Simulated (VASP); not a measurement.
# Re (Im-3m) in VASP: further runs, part 2 of 2

VASP 6.6.1.

## 3. Electric field gradients, PBE (volume scaled by 1.06, PAW files)

The input, INCAR:

```
SYSTEM = Re
PREC = Accurate
ENCUT = 520
EDIFF = 1E-8
ISMEAR = -1
SIGMA = 0.05
LREAL = .False.
LASPH = .True.
NELM = 100
ALGO = Fast
ISIF = 2
LWAVE = .False.
LCHARG = .False.
GGA = PE
LEFG = .True.
NBANDS = 10
```

The input, KPOINTS:

```
regular mesh
0
Gamma
  15 15 15
  0 0 0
```

The input, POSCAR:

```
Re
1.0
   -1.5875627827      1.5875627827      1.5875627827
    1.5875627827     -1.5875627827      1.5875627827
    1.5875627827      1.5875627827     -1.5875627827
Re
1
Direct
    0.0000000000      0.0000000000      0.0000000000
```

Potentials or basis: VASP PAW PBE potentials, release 64 (Re).

Run with:

```
> cat potpaw_PBE.64/Re/POTCAR > POTCAR
> mpirun -np 1 vasp_std > vasp.out
```

OUTCAR:

```text
SYSTEM = Re
   PREC = Accurate
   ENCUT = 520
   EDIFF = 1E-8
   ISMEAR = -1
   LREAL = .False.
   LASPH = .True.
   NELM = 100
   ISIF = 2
   GGA = PE

 ion  position               nearest neighbor table
   1  0.000  0.000  0.000-

  LATTYP: Found a body centered cubic cell.
 ALAT       =     3.1751255654

  Lattice vectors:

 A1 = (  -1.5875627827,   1.5875627827,   1.5875627827)
 A2 = (   1.5875627827,  -1.5875627827,   1.5875627827)
 A3 = (   1.5875627827,   1.5875627827,  -1.5875627827)

Analysis of symmetry for initial positions (statically):
=====================================================================
 Subroutine PRICEL returns:
 Original cell was already a primitive cell.

 Routine SETGRP: Setting up the symmetry group for a
 body centered cubic supercell.

 Subroutine GETGRP returns: Found 48 space group operations
 (whereof 48 operations were pure point group operations)
[... 493 lines left out ...]

 VOLUME and BASIS-vectors are now :
 -----------------------------------------------------------------------------
  energy-cutoff  :      520.00
  volume of cell :       16.00
      direct lattice vectors                 reciprocal lattice vectors
    -1.587562783  1.587562783  1.587562783     0.000000000  0.314948174  0.314948174
     1.587562783 -1.587562783  1.587562783     0.314948174  0.000000000  0.314948174
     1.587562783  1.587562783 -1.587562783     0.314948174  0.314948174  0.000000000

 POSITION                                       TOTAL-FORCE (eV/Angst)
 -----------------------------------------------------------------------------------
      0.00000      0.00000      0.00000        -0.000000     -0.000000      0.000000
 -----------------------------------------------------------------------------------
    total drift:                                0.000000      0.000000      0.000000

  FREE ENERGIE OF THE ION-ELECTRON SYSTEM (eV)
  ---------------------------------------------------
  free  energy   TOTEN  =       -12.0459857671 eV

  energy  without entropy=      -12.0331776451  energy(sigma->0) =      -12.03958171

 Electric field gradients (V/A^2)
---------------------------------------------------------------------
 ion       V_xx      V_yy      V_zz      V_xy      V_xz      V_yz
---------------------------------------------------------------------
   1      -0.000     0.000    -0.000     0.000     0.000     0.000
---------------------------------------------------------------------

 Electric field gradients after diagonalization (V/A^2)
 (convention: |V_zz| > |V_xx| > |V_yy|)
----------------------------------------------------------------------
 ion       V_xx      V_yy      V_zz     asymmetry (V_yy - V_xx)/ V_zz
----------------------------------------------------------------------
   1      -0.000    -0.000     0.000       0.000
----------------------------------------------------------------------

           NMR quadrupolar parameters

 Cq : quadrupolar parameter    Cq=e*Q*V_zz/h
 eta: asymmetry parameters     (V_yy - V_xx)/ V_zz
 Q  : nuclear electric quadrupole moment in mb (millibarn)
----------------------------------------------------------------------
 ion       Cq(MHz)       eta       Q (mb)
----------------------------------------------------------------------
   1       0.000       0.000       1.000
----------------------------------------------------------------------
```

OSZICAR:

```text
N       E                     dE             d eps       ncg     rms          rms(c)
DAV:   1     0.516546727010E+01    0.51655E+01   -0.33226E+03  3860   0.752E+02
DAV:   2    -0.125325733042E+02   -0.17698E+02   -0.16489E+02  3730   0.159E+02
DAV:   3    -0.128021281728E+02   -0.26955E+00   -0.26598E+00  3942   0.271E+01
DAV:   4    -0.128028587303E+02   -0.73056E-03   -0.73040E-03  3806   0.688E-01
DAV:   5    -0.128028600985E+02   -0.13682E-05   -0.13691E-05  3454   0.212E-02    0.258E+01
RMM:   6    -0.122055972882E+02    0.59726E+00   -0.82675E-02  2619   0.124E+01    0.927E+00
RMM:   7    -0.120500895800E+02    0.15551E+00   -0.78103E-01  3645   0.123E+01    0.156E+00
RMM:   8    -0.120463066488E+02    0.37829E-02   -0.75107E-03  3134   0.254E+00    0.285E-01
RMM:   9    -0.120459409453E+02    0.36570E-03   -0.12425E-02  3715   0.800E-01    0.527E-02
RMM:  10    -0.120459940225E+02   -0.53077E-04   -0.62802E-04  3723   0.206E-01    0.370E-02
RMM:  11    -0.120459848160E+02    0.92064E-05   -0.12624E-04  3439   0.162E-01    0.575E-03
RMM:  12    -0.120459860981E+02   -0.12821E-05   -0.25824E-05  3725   0.406E-02    0.564E-03
RMM:  13    -0.120459859296E+02    0.16857E-06   -0.21233E-06  3708   0.158E-02    0.372E-03
RMM:  14    -0.120459857767E+02    0.15285E-06   -0.23406E-07  3122   0.692E-03    0.182E-03
RMM:  15    -0.120459857671E+02    0.95993E-08   -0.28698E-08  2421   0.416E-03
   1 F= -.12045986E+02 E0= -.12039582E+02  d E =-.128081E-01
```

Wall time 18 s (1 thread of Intel Xeon Platinum 8259CL at 2.50GHz (Skylake/Cascade Lake), shared host); peak memory 0.13 GiB.

Results:

| Property | Result |
| --- | --- |
| Free energy | -12.0460 eV |
| Pressure | -18.7 GPa |
| Band gap on the k mesh | none (metal or under the smearing width) |

Electric field gradients, principal values (V/Å²):
```csv
atom,Vxx,Vyy,Vzz
1 Re,0.000,0.000,0.000
```

Caveat: so large a pressure means that the cell lies far from this level's equilibrium, or that cutoff or potentials fall short. Spin-orbit coupling is left out, which matters for the levels of Re.

## 4. Electric field gradients, PBE

The input, INCAR:

```
SYSTEM = Re
PREC = Accurate ; ENCUT = 520
EDIFF = 1E-8 ; ISMEAR = -1
SIGMA = 0.05 ; LREAL = .FALSE.
LASPH = .TRUE. ; NELM = 100
ALGO = Normal ; ISIF = 2
LWAVE = .FALSE. ; LCHARG = .FALSE.
GGA = PE ; LEFG = .TRUE.
NBANDS = 10
```

The input, KPOINTS:

```
Automatic mesh
0
G
  15 15 15
  0 0 0
```

The input, POSCAR:

```
Re
1.0
   -1.5570251254      1.5570251254      1.5570251254
    1.5570251254     -1.5570251254      1.5570251254
    1.5570251254      1.5570251254     -1.5570251254
Re
1
Direct
    0.0000000000      0.0000000000      0.0000000000
```

Potentials or basis: VASP PAW PBE potentials, release 64 (Re).

Run with:

```
> cat potpaw_PBE.64/Re/POTCAR > POTCAR
> mpirun -np 1 vasp_std > vasp.out
```

OUTCAR:

```text
SYSTEM = Re
   PREC = Accurate
   ENCUT = 520
   EDIFF = 1E-8
   ISMEAR = -1
   LREAL = .FALSE.
   LASPH = .TRUE.
   NELM = 100
   ISIF = 2
   GGA = PE

 ion  position               nearest neighbor table
   1  0.000  0.000  0.000-

  LATTYP: Found a body centered cubic cell.
 ALAT       =     3.1140502508

  Lattice vectors:

 A1 = (  -1.5570251254,   1.5570251254,   1.5570251254)
 A2 = (   1.5570251254,  -1.5570251254,   1.5570251254)
 A3 = (   1.5570251254,   1.5570251254,  -1.5570251254)

[... 516 lines left out ...]
    total drift:                                0.000000     -0.000000     -0.000000

  FREE ENERGIE OF THE ION-ELECTRON SYSTEM (eV)
  ---------------------------------------------------
  free  energy   TOTEN  =       -12.1025414485 eV

  energy  without entropy=      -12.0905870007  energy(sigma->0) =      -12.09656422

 Electric field gradients (V/A^2)
---------------------------------------------------------------------
 ion       V_xx      V_yy      V_zz      V_xy      V_xz      V_yz
---------------------------------------------------------------------
   1      -0.000    -0.000     0.000     0.000     0.000     0.000
---------------------------------------------------------------------

 Electric field gradients after diagonalization (V/A^2)
 (convention: |V_zz| > |V_xx| > |V_yy|)
----------------------------------------------------------------------
 ion       V_xx      V_yy      V_zz     asymmetry (V_yy - V_xx)/ V_zz
----------------------------------------------------------------------
   1      -0.000    -0.000     0.000       0.000
----------------------------------------------------------------------

           NMR quadrupolar parameters

 Cq : quadrupolar parameter    Cq=e*Q*V_zz/h
 eta: asymmetry parameters     (V_yy - V_xx)/ V_zz
 Q  : nuclear electric quadrupole moment in mb (millibarn)
----------------------------------------------------------------------
 ion       Cq(MHz)       eta       Q (mb)
----------------------------------------------------------------------
   1       0.000       0.000       1.000
----------------------------------------------------------------------
```

Run time: 14 s. Hardware: 1 thread of Intel Xeon Platinum 8259CL at 2.50GHz (Skylake/Cascade Lake), shared host; peak memory 0.13 GiB.

What came out:

```
Free energy            : -12.1025 eV
Pressure               : -0.5 GPa
Band gap on the k mesh : none (metal or under the smearing width)
```

Electric field gradients, principal values (V/Å²):
```csv
atom,Vxx,Vyy,Vzz
1 Re,0.000,0.000,0.000
```

## 5. The runs side by side

```tsv
cell	gap on the mesh (eV)	pressure (GPa)
volume scaled by 1.02, PAW files	none	-7.3
volume scaled by 1.06, PAW files	none	-18.7
as given	none	-0.5
```

Alike in all rows: task electric field gradients; level PBE; potentials or basis VASP PAW PBE potentials, release 64 (Re); no spin polarisation; k mesh 15 × 15 × 15; cutoff (eV) 520; smearing fermi-dirac 0.05 eV.

Caveats: so large a pressure means that the cell lies far from this level's equilibrium, or that cutoff or potentials fall short (some runs).

Total energies depend on the potentials used, so only differences within one code and one set of settings carry meaning.
